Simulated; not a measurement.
Sc$_{3}$RhC$_{4}$: reading a single point

```
C Sc Rh
1.0
     5.66309    0.00000    0.00000
     2.83154   -6.18989    0.00000
     1.49905    0.00000   -5.46087
C Sc Rh
8 6 2
Direct
  0.29010 0.25820 0.91870
  0.45170 0.25820 0.08130
  0.70990 0.74180 0.08130
  0.54830 0.74180 0.91870
  0.04660 0.74380 0.41840
  0.20960 0.74380 0.58160
  0.95340 0.25620 0.58160
  0.79040 0.25620 0.41840
  0.18953 0.62094 0.00000
  0.81047 0.37906 0.00000
  0.30846 0.38308 0.50000
  0.69154 0.61692 0.50000
  0.76100 0.00000 0.76210
  0.23900 0.00000 0.23790
  0.27099 0.00000 0.72876
  0.72901 0.00000 0.27124
```

Method: r2SCAN, no spin polarisation; PAW, plane waves to 500 eV, 5×5×4 Γ-centred mesh, fermi-dirac occupations (width 0.1 eV), atoms fixed.

**Stress.** The pressure is -6.7 GPa (compression positive), so with the atoms held at these fractions the cell would first shrink. The principal stresses -8.4, -6.2, -5.4 GPa differ, so its shape would change too.
**Electronic structure.** It is a metal, with about 3.3 states/eV a cell as the mean within 0.25 eV of the Fermi level, mostly Sc d (43 %), C p (36 %) and Rh d (16 %).
**Forces.** The largest is on C5 (and as large on other atoms): 0.73 eV/Å, components (0.61, -0.03, -0.40). It makes 4° with the line to a nearest neighbour, C6 at 1.47 Å, pointing towards it.

Origin: a known structure type with other elements, at an estimated volume, so it need not be a known compound.

Time and hardware: the run behind this (16 atoms in its input) took 4.8 min of wall time on one thread (processor not recorded). The program was a development build.
